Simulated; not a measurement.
The calculation used an electronic-structure code, DFT PBE+D3(BJ), scalar-relativistic, plane waves, PAW. Cutoff 420 eV, Γ-centred 12×12×4 mesh (8-atom cell), Gaussian smearing of 0.02 eV, no spin polarisation.

Formation energies are uncorrected and refer to the elements' standard structures at the same level. The references include black phosphorus.

**Question.** Give a relaxed trial structure of a hexagonal narrow-gap semiconductor with formula AlP, with a gap near 0.4 eV, a formation energy near −0.40 eV/atom and a density near 2.60 g/cm³, in a cell of 8 atoms. Its symmetry should be P6_3mc (No. 186).

**Answer.** AlP, space group P6_3mc (No. 186). Al on its first site is surrounded by 3 P at 2.34 Å, 3 P at 2.85 Å and 1 Al at 2.92 Å; Al on its second site has 4 P at 2.32–2.39 Å and 1 Al at 2.92 Å; P on its first site has 4 Al at 2.32–2.34 Å; P on its second site is surrounded by 3 Al at 2.39 Å and 3 Al at 2.85 Å.

```cif
data_structure
_symmetry_space_group_name_H-M 'P6_3mc'
_symmetry_Int_Tables_number 186
_cell_length_a 3.7228
_cell_length_b 3.7228
_cell_length_c 12.3511
_cell_angle_alpha 90.000
_cell_angle_beta 90.000
_cell_angle_gamma 120.000
_cell_volume 148.24
loop_
_atom_site_label
_atom_site_type_symbol
_atom_site_symmetry_multiplicity
_atom_site_Wyckoff_symbol
_atom_site_fract_x
_atom_site_fract_y
_atom_site_fract_z
_atom_site_occupancy
Al1 Al 2 b 0.33333 0.66667 0.07006 1
Al2 Al 2 b 0.33333 0.66667 0.30633 1
P1 P 2 b 0.66667 0.33333 0.99440 1
P2 P 2 a 0.00000 0.00000 0.22211 1
```

* Volume per atom: 18.53 Å³
* Density: 2.60 g/cm³
* Energy over the elements: −0.397 eV/atom
* Gap on the 12×12×4 mesh of the 8-atom cell: 0.37 eV

It was reached by relaxing an invented guess, and it needn't be the stable form of this composition. Other answers may fit too; this one was computed.

Kohn–Sham gaps at this level usually fall short of measured ones. Small gaps are read on the mesh alone, and bands can cross between its points. A structure relaxed within its symmetry needn't be a true minimum.

Wall times with 8 atoms in the input, where recorded: PBE+D3(BJ) single point, 2.4 s; PBE+D3(BJ) cell relaxation (3 runs), 13 to 81 s each. They ran on one thread of Arm Neoverse V2. Launch command: `dft run input.yaml --threads 1 --pin off --max-ram 2048MiB --backend cpu --events-out ev --progress --plain --runs-dir out`. The times give a sense of scale, and aren't a controlled comparison. The hosts were shared, and the program was a development build.
